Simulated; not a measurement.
# HgF$_{2}$ at 7.7 GPa (stress–strain coefficients): relaxed-ion elastic tensor

Computed with an electronic-structure code, DFT PBEsol, scalar-relativistic, plane waves, PAW. Settings: 420 eV plane-wave cutoff, Γ-centred 10×10×10 mesh, fixed occupations. No spin polarisation.

The cell is fixed (symmetry leaves no force on the atoms) and stands under 7.7 GPa:
```
Hg F
1.0
     0.00000    2.71020    2.71020
     2.71020    0.00000    2.71020
     2.71020    2.71020    0.00000
Hg F
1 2
Cartesian
  0.0000 0.0000 0.0000
  1.3551 1.3551 1.3551
  4.0653 4.0653 4.0653
```

The cell is the ideal cubic fluorite prototype; whether it is the stable structure of this composition wasn't checked. Spin–orbit coupling is left out, which matters for heavy elements. The bands were filled as in an insulator; under compression the gap may have closed between mesh points.

Q: Give the relaxed-ion elastic constants (GPa, Voigt order xx yy zz yz xz xy, on the axes of the cell above).

A:
```
189.4 113.6 113.6   0.0   0.0   0.0
113.6 189.4 113.6   0.0   0.0   0.0
113.6 113.6 189.4   0.0   0.0   0.0
  0.0   0.0   0.0  14.2   0.0   0.0
  0.0   0.0   0.0   0.0  14.2   0.0
  0.0   0.0   0.0   0.0   0.0  14.2
```

Q: Is the crystal stable against homogeneous strain?

A: Yes: the least eigenvalue of the tensor is 14.2 GPa.

Q: And the moduli of a polycrystal (Hill averages)?

A: B = 139 GPa, G = 21 GPa, E = 61 GPa, ν = 0.43.

The PBEsol elastic-constant run behind this (3 atoms in its input) needed 1.7 min on one thread (processor not recorded). Command: `dft run input.yaml --threads 1 --pin off --max-ram 1228MiB --backend cpu --events-out ev --progress --plain --runs-dir out`. The program was a development build.
